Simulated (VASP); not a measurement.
A VASP 6.6.1 relaxation on BeSe

INCAR

```
NELMDL = -8
ISMEAR = -1
SIGMA = 0.02
NBANDS = 11
EDIFFG = -5E-3
NELM = 100
PREC = Accurate
LCHARG = .FALSE.
LREAL = .FALSE.
SMASS = 0.4
POTIM = 0.2
GGA = PS
ENCUT = 600
ISIF = 3
NSW = 40
LWAVE = .FALSE.
EDIFF = 1E-7
LASPH = .TRUE.
IBRION = 3
```

KPOINTS

```
KPOINTS created by Atomic Simulation Environment
0
Gamma
8 8 8
0 0 0
```

POSCAR

```
Be Se
 1.0000000000000000
     0.0000000000000000    2.5889072756181974    2.5889072756181974
     2.5889072756181974    0.0000000000000000    2.5889072756181974
     2.5889072756181974    2.5889072756181974    0.0000000000000000
 Be  Se
   1   1
Cartesian
  0.0000000000000000 -0.0000000000000000 -0.0000000000000000
  1.2944536378090987  1.2944536378090987  1.2944536378090987
```

The recommended PBE PAW datasets give the neutral cell 8 valence electrons.

Command

```
mpirun -np 1 vasp_std
```

OSZICAR

```
N       E                     dE             d eps       ncg     rms          rms(c)
DAV:   1     0.235133279947E+02    0.23513E+02   -0.37712E+03   638   0.669E+02
DAV:   2    -0.814353154281E+01   -0.31657E+02   -0.29855E+02   852   0.118E+02
DAV:   3    -0.956678847976E+01   -0.14233E+01   -0.14208E+01   813   0.249E+01
DAV:   4    -0.957319882798E+01   -0.64103E-02   -0.64097E-02   792   0.191E+00
DAV:   5    -0.957321665663E+01   -0.17829E-04   -0.17828E-04   807   0.103E-01
DAV:   6    -0.957321675098E+01   -0.94351E-07   -0.94339E-07   827   0.697E-03
DAV:   7    -0.957321675154E+01   -0.56502E-09   -0.56170E-09   789   0.427E-04
DAV:   8    -0.957321675154E+01    0.90949E-12   -0.54178E-11   653   0.390E-05    0.325E+00
DAV:   9    -0.948181011531E+01    0.91407E-01   -0.49072E-02   720   0.105E+00    0.199E+00
DAV:  10    -0.944405932484E+01    0.37751E-01   -0.78908E-02   756   0.138E+00    0.237E-01
...
DAV:   2    -0.944969433209E+01    0.26504E-04   -0.54075E-05   716   0.337E-02    0.113E-02
DAV:   3    -0.944969039946E+01    0.39326E-05   -0.20405E-05   719   0.198E-02    0.622E-03
DAV:   4    -0.944969039882E+01    0.64551E-09   -0.44965E-07   695   0.384E-03
  14 F= -.94496904E+01 E0= -.94496904E+01  d E =-.286702E-04
       N       E                     dE             d eps       ncg     rms          rms(c)
DAV:   1    -0.944975385487E+01   -0.63455E-04   -0.11228E-03   692   0.163E-01    0.417E-02
DAV:   2    -0.944970285163E+01    0.51003E-04   -0.10374E-04   716   0.467E-02    0.153E-02
DAV:   3    -0.944969514332E+01    0.77083E-05   -0.39326E-05   727   0.275E-02    0.887E-03
DAV:   4    -0.944969507293E+01    0.70393E-07   -0.85796E-07   700   0.532E-03
  15 F= -.94496951E+01 E0= -.94496951E+01  d E =-.467411E-05
```

From OUTCAR

```
k-points           NKPTS =     29   k-points in BZ     NKDIM =     29   number of bands    NBANDS=     11

   NELECT =       8.0000    total number of electrons

   dimension x,y,z NGX =    30 NGY =   30 NGZ =   30
   dimension x,y,z NGXF=    60 NGYF=   60 NGZF=   60

  energy-cutoff  :      600.00
  volume of cell :       33.83
      direct lattice vectors                 reciprocal lattice vectors
     0.000000000  2.567085437  2.567085437    -0.194773416  0.194773416  0.194773416
     2.567085437  0.000000000  2.567085437     0.194773416 -0.194773416  0.194773416
     2.567085437  2.567085437  0.000000000     0.194773416  0.194773416 -0.194773416

 k-points in reciprocal lattice and weights: KPOINTS created by Atomic Simulation Env
   0.00000000  0.00000000  0.00000000       0.002
   0.12500000  0.00000000  0.00000000       0.016
   0.25000000  0.00000000  0.00000000       0.016
   0.37500000  0.00000000  0.00000000       0.016
   0.50000000  0.00000000  0.00000000       0.008
   0.12500000  0.12500000  0.00000000       0.012
   0.25000000  0.12500000  0.00000000       0.047
   0.37500000  0.12500000  0.00000000       0.047
   ...

 E-fermi :   3.7852

 k-point     1 :       0.0000    0.0000    0.0000
  band No.  band energies     occupation
      1     -10.5289      2.00000
      2       3.3389      2.00000
      3       3.3389      2.00000
      4       3.3389      2.00000
      5       7.6049      0.00000
      6       8.3139      0.00000
      7       8.3139      0.00000
      8       8.3139      0.00000
      9      15.2571      0.00000
     10      15.8440      0.00000
     11      15.8440      0.00000

 k-point     2 :       0.1250    0.0000    0.0000
  band No.  band energies     occupation
      1     -10.3732      2.00000
      2       1.9983      2.00000
      3       3.1243      2.00000
      4       3.1243      2.00000
      5       7.8319      0.00000
      6       8.6669      0.00000
      7       8.6669      0.00000
      8       9.4494      0.00000
      9      14.8643      0.00000
     10      14.8643      0.00000
     11      15.4070      0.00000

 k-point     3 :       0.2500    0.0000    0.0000
  band No.  band energies     occupation
      1      -9.9490      2.00000
      2      -0.1212      2.00000
      3       2.7045      2.00000
      4       2.7045      2.00000
      5       7.7568      0.00000
      6       9.2107      0.00000
      7       9.2107      0.00000
      8      11.6271      0.00000
      9      14.5394      0.00000
     10      14.5394      0.00000
     11      15.2375      0.00000

 k-point     4 :       0.3750    0.0000    0.0000
  band No.  band energies     occupation
      1      -9.4240      2.00000
      2      -1.7956      2.00000
      3       2.3708      2.00000
      4       2.3708      2.00000
      5       7.6569      0.00000
      6       9.3072      0.00000
      7       9.3072      0.00000
      8      12.9701      0.00000
      9      15.6361      0.00000
     10      15.8255      0.00000
     11      15.8255      0.00000

 k-point     5 :       0.5000    0.0000    0.0000
  band No.  band energies     occupation
      1      -9.1595      2.00000
      2      -2.4573      2.00000
      3       2.2496      2.00000
      4       2.2496      2.00000
      5       7.6165      0.00000
      6       9.2500      0.00000
      7       9.2500      0.00000
      8      13.1644      0.00000
      9      16.7625      0.00000
     10      17.6062      0.00000
     11      17.6062      0.00000

 ...

  Total        0.0087918      0.0087918      0.0087918      0.0000000     -0.0000000      0.0000000
  in kB        0.4163299      0.4163299      0.4163299      0.0000000     -0.0000000      0.0000000
  external PRESSURE =       0.4163299 kB  Pullay stress =       0.0000000 kB

 POSITION                                       TOTAL-FORCE (eV/Angst)
 -----------------------------------------------------------------------------------
     -0.00000     -0.00000     -0.00000        -0.000000     -0.000000      0.000000
      1.28354      1.28354      1.28354         0.000000      0.000000     -0.000000
 -----------------------------------------------------------------------------------
    total drift:                                0.000000      0.000000      0.000000

  FREE ENERGIE OF THE ION-ELECTRON SYSTEM (eV)
  ---------------------------------------------------
  free  energy   TOTEN  =        -9.4496950729 eV

  energy  without entropy=       -9.4496950729  energy(sigma->0) =       -9.44969507
```

```csv
ionic step,ΔE (meV/atom),volume (Å³),largest force (eV/Å),pressure (GPa),electronic steps
1,0.0,34.70,0.000,-1.87,15
2,-2.4,34.03,0.000,-0.40,8
3,-1.9,33.45,0.000,0.98,8
4,-1.8,33.40,0.000,1.10,4
5,-2.5,33.73,0.000,0.27,6
6,-2.4,34.05,0.000,-0.47,6
7,-2.3,34.10,0.000,-0.58,6
9,-2.5,33.76,0.000,0.23,6
10,-2.5,33.72,0.000,0.30,4
11,-2.5,33.80,0.000,0.12,6
12,-2.5,33.90,0.000,-0.10,6
13,-2.5,33.93,0.000,-0.16,6
14,-2.5,33.89,0.000,-0.08,4
15,-2.5,33.83,0.000,0.04,4
```

It converged. Results: relaxed cell vector lengths 3.630, 3.630, 3.630 Å; relaxed cell volume 33.83 Å³.

On sound settings the PBEsol relaxation ends at 33.85 Å³.

The run took about 1.9 min on one core of a shared host (Intel Xeon Platinum 8488C) and held 0.18 GiB at most.
